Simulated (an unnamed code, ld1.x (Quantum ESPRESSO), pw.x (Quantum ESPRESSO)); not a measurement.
# Equation-of-state test of one PAW potential (rubidium (Rb))

ld1.x (Quantum ESPRESSO) 7.5 input, shortened:

```
&input
   title='Rb', zed=37., rel=1, dft='PBE', iswitch=3,
   config='[Kr] 4d-2 5s1 5p0'
 /
 &inputp
   pseudotype=3, lpaw=.true., tm=.true., lloc=-1, rcloc=2.90,
   nlcc=.true., new_core_ps=.true., rcore=2.45,
   which_augfun='BESSEL', rmatch_augfun=3.00
 /
6
4S  1  0   2.00   0.00  2.70  3.05  0.0
5S  2  0   1.00   0.00  2.70  3.05  0.0
4P  2  1   6.00   0.00  3.30  3.55  0.0
5P  3  1   0.00   0.00  3.30  3.55  0.0
4D  3  2  -2.00   0.40  2.75  3.70  0.0
4D  3  2  -2.00   0.75  2.75  3.70  0.0
 &test
   configts(1)='4s2 4p6 5s1 5p0'
 /
```

Atomic tests: configuration tests: test run stopped at test 4 of 5 (negative rho); lowest eigenvalue of the overlap operator: -2.12 (s channel); it is negative, so in a basis up to 400 Ry S is not positive definite.

Crystal test: fcc Rb in pw.x 7.5, no spin, 8³ k-points, Fermi–Dirac smearing 0.01 Ry, cutoffs 40/320 Ry. The lattice is a test structure that the element need not adopt, and mesh and smearing are coarse.

pw.x input:

```
&control
  calculation='scf', prefix='x', pseudo_dir='./', outdir='./tmp', tstress=.true., disk_io='none'
/
&system
  ibrav=0, nat=1, ntyp=1, ecutwfc=40, ecutrho=320, nbnd=12,
  occupations='smearing', smearing='fd', degauss=0.01
/
&electrons
  conv_thr=1e-09, mixing_beta=0.4, electron_maxstep=70
/
ATOMIC_SPECIES
Rb 1.0 Rb.UPF
CELL_PARAMETERS angstrom
  0.00000000 3.58444938 3.58444938
  3.58444938 0.00000000 3.58444938
  3.58444938 3.58444938 0.00000000
ATOMIC_POSITIONS crystal
Rb 0.0000 0.0000 0.0000
K_POINTS automatic
8 8 8 0 0 0
```

```bash
pw.x < Rb.scf.in > Rb.scf.out
```

Task: How does the run end?

Result: Failed (cdiaghg: S matrix not positive definite). The atomic test gives a lowest overlap eigenvalue of -2.12 in the s channel. The ghost test of this file was not conclusive. Its overlap operator is not positive definite. Atomic configuration tests: test run stopped at test 4 of 5 (negative rho). The log shows:

```
Message from routine setup:
     using ibrav=0 with symmetry is DISCOURAGED, use correct ibrav instead
     lattice parameter (alat)  =       9.5794  a.u.
     unit-cell volume          =     621.5756 (a.u.)^3
     number of electrons       =         9.00
     number of Kohn-Sham states=           12
     kinetic-energy cutoff     =      40.0000  Ry
     charge density cutoff     =     320.0000  Ry
     scf convergence threshold =      1.0E-09
     Exchange-correlation= SLA  PW   PBX  PBC
     number of k points=    29  Fermi-Dirac smearing, width (Ry)=  0.0100
     Error in routine cdiaghg (19):
     S matrix not positive definite
```
